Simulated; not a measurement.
## An added Li started as a split pair with a Zn atom in zincblende ZnS, 65 atoms, charge +1

All numbers come from an electronic-structure code (PAW, plane waves, no spin–orbit coupling) at the single k point (¼, ¼, ¼) without its symmetry partners. The atoms were relaxed with PBEsol in a fixed cell; other functionals are single points on those atoms unless said otherwise. The valence top and gap of the host come from its small cell on a dense mesh, with the band extrema sought between the mesh points, lined up by the mean potential, PBEsol gap 2.09 eV, HSE06 gap 3.46 eV. The charge correction uses an assumed dielectric constant of 8.3.

Cell: a = 10.713 Å, b = 10.713 Å, c = 10.713 Å, α = 90.00°, β = 90.00°, γ = 90.00°.

Nearest atoms after relaxation, from the placed atom (for vacancies from the middle of the vacant sites): Zn at 2.50 Å, Zn at 2.50 Å, Zn at 2.50 Å, Zn at 2.51 Å, S at 2.64 Å, S at 2.64 Å, S at 2.64 Å, S at 2.64 Å.

Chemical potentials μ are those of reference phases of the elements at zero temperature by the same functional (the usual solids, diamond for C, grey Sn, and the molecules H2, N2, O2, F2, Cl2, Br2 and S8).

| functional | E(defect) − E(host) − Σ nμ + q·E_VBM (eV) | monopole (eV) | alignment (eV) | formation energy at E_F = VBM (eV) | moment (μB) | wall time, shared host |
| --- | --- | --- | --- | --- | --- | --- |
| PBEsol | -1.78 | 0.23 | -0.02 | -1.57 | 0 (no spin) | 26 s on NVIDIA H100 (relaxation) |
| HSE06 | -2.32 | 0.23 | -0.01 | -2.10 | 0 (no spin) | 38 s on NVIDIA H100 |

Q: How does the monopole term follow by hand for this cubic cell?

A: q²·α·e²/(4πε₀)/(2εL) with the Madelung constant α = 2.837 and e²/4πε₀ = 14.40 eV·Å: 1 × 2.837 × 14.40 / (2 × 8.3 × 10.713) = 0.23 eV.

HSE06 one-electron levels near the gap (the ten most localised at most), from the host's valence top, not corrected for the charge's images:

```csv
level (eV),spin,filling,atoms sharing it,element of the atom with most weight
-0.10,both,2.00,47.5,spread
-0.10,both,2.00,47.5,spread
```

All elements are taken at their own reference at once; growth conditions shift these energies, within the limits that competing phases set.

One k point and a cell of this size can leave errors of several tenths of an eV in such numbers.
